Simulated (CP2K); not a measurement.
# TiO in CP2K: the effect of functional

The system is TiO.

```
CELL_PARAMETERS angstrom
3.49211 0.00000 0.00000
1.74605 3.02425 0.00000
1.74605 1.00808 2.85129
ATOMIC_POSITIONS crystal
Ti 0.00000 0.00000 0.00000
O 0.25000 0.25000 0.25000
```

The cell comes from a database or a generator and needn't be the stable form of this composition.

Alike in all runs:

- Program: CP2K 2026.2
- Task: band structure
- Potentials or basis: POTENTIAL_UZH Ti GTH-PBE-q12, O GTH-PBE-q6; TZVP-MOLOPT-PBE-GTH basis
- Density cutoff: 11565 eV
- k mesh: 9 × 9 × 9
- Occupations: fermi-dirac, width 0.05 eV
- Spin: no spin polarisation

```csv
functional,pressure (GPa)
PBE,-21.2
LDA,-28.6
PBEsol,-25.3
RPBE,?
WC,-25.3
HLE16,-33.9
r2SCAN,-24.7
```

Task: What does the run with functional RPBE give?

Result: Pressure -18.2 GPa.

Caveats: the basis of atomic orbitals isn't converged, which shifts pressures, moduli and gaps; the potentials were made for another functional, which shifts forces and pressure (some runs); the pressure on the cell as given is tens of GPa (some runs); the potentials were made for a functional far from this one (some runs); the cell as given lies far from equilibrium (some runs).

Wall times with 2 atoms in the input: LDA band structure, 51 s; PBEsol band structure, 54 s; WC band structure, 54 s; PBE band structure, 56 s; RPBE band structure, 60 s; HLE16 band structure, 83 s; r2SCAN band structure, 2.9 min. They ran on one thread of Arm Neoverse V1. Each time covers all that its run computed. The hosts were shared, so the times are rough.
